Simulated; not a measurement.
All numbers below come from DFT PBE, scalar-relativistic, plane waves, PAW. All cells share a 420 eV cutoff and Γ-centred k meshes spaced at most about 0.3 Å⁻¹ (2π included). No spin polarisation.

Each guess is relaxed in cell and atoms at zero pressure, on a coarse mesh first where it starts far from rest and then on a converged one. The steps can't lower the symmetry of the start, but it can rise. Energies are static (0 K, no zero-point motion).

Two unrelaxed guesses for ScGa₂N₃:

A.

```
CELL_PARAMETERS angstrom
3.44070 0.00000 0.00000
-1.72035 2.97973 0.00000
0.00000 0.00000 8.42796
ATOMIC_POSITIONS crystal
Sc 0.00000 0.00000 0.00000
Ga 0.33333 0.66667 0.66667
Ga 0.66667 0.33333 0.33333
N 0.66667 0.33333 0.83333
N 0.00000 0.00000 0.50000
N 0.33333 0.66667 0.16667
```

B.

```
CELL_PARAMETERS angstrom
-1.72035 1.72035 7.29882
1.72035 -1.72035 7.29882
1.72035 1.72035 -7.29882
ATOMIC_POSITIONS crystal
Sc 0.00000 0.00000 0.00000
Ga 0.66667 0.66667 0.00000
Ga 0.33333 0.33333 0.00000
N 0.83333 0.83333 0.00000
N 0.50000 0.50000 0.00000
N 0.16667 0.16667 0.00000
```

**Question.** Where do they end, and which end is lower?

**Answer.** A ends lower, by 9 meV/atom. A: P-3m1 at 14.4 Å³/atom → P-3m1 at 10.3 Å³/atom; B: I4/mmm at 14.4 Å³/atom → I4/mmm at 10.4 Å³/atom. Counting N atoms around Ga and Sc (those within 1.25 times the shortest such distance or 1.15 times the sum of covalent radii, 1.27 where that leaves under three), the end of A and the end of B both have Sc 6, Ga 6. End of A. Conventional cell: a = 3.098 Å, c = 7.453 Å. Sc is surrounded by 6 N at 2.21 Å, 6 Ga at 3.07 Å and 6 Sc at 3.10 Å; around Ga lie 6 N at 2.15–2.17 Å, 9 Ga at 3.04–3.10 Å and 3 Sc at 3.07 Å; N on a site of symmetry 3m has 3 Ga at 2.15 Å and 3 Sc at 2.21 Å; 1 more site not described. End of B. Conventional cell: a = 3.127 Å, c = 12.798 Å. Sc is surrounded by 6 N at 2.20–2.21 Å, 8 Ga at 3.10 Å and 4 Sc at 3.13 Å; Ga is surrounded by 1 N at 2.03 Å, 5 N at 2.17–2.21 Å, 8 Ga at 3.03–3.13 Å and 4 Sc at 3.10 Å; around N on a site of symmetry 4mm lie 1 Ga at 2.03 Å, 1 Sc at 2.20 Å and 4 Ga at 2.21 Å; 1 more site not described.

Cells without such a test can be saddle points. Shaken at random and relaxed again, the end of A came back. Neither end is the lowest form computed: that has Sc and Ga ordered on zinc blende sites, space group I-4m2 (No. 119) and lies 178 meV/atom below the better end. Some candidate types were left out of the draw beforehand, so a known form may be missing.
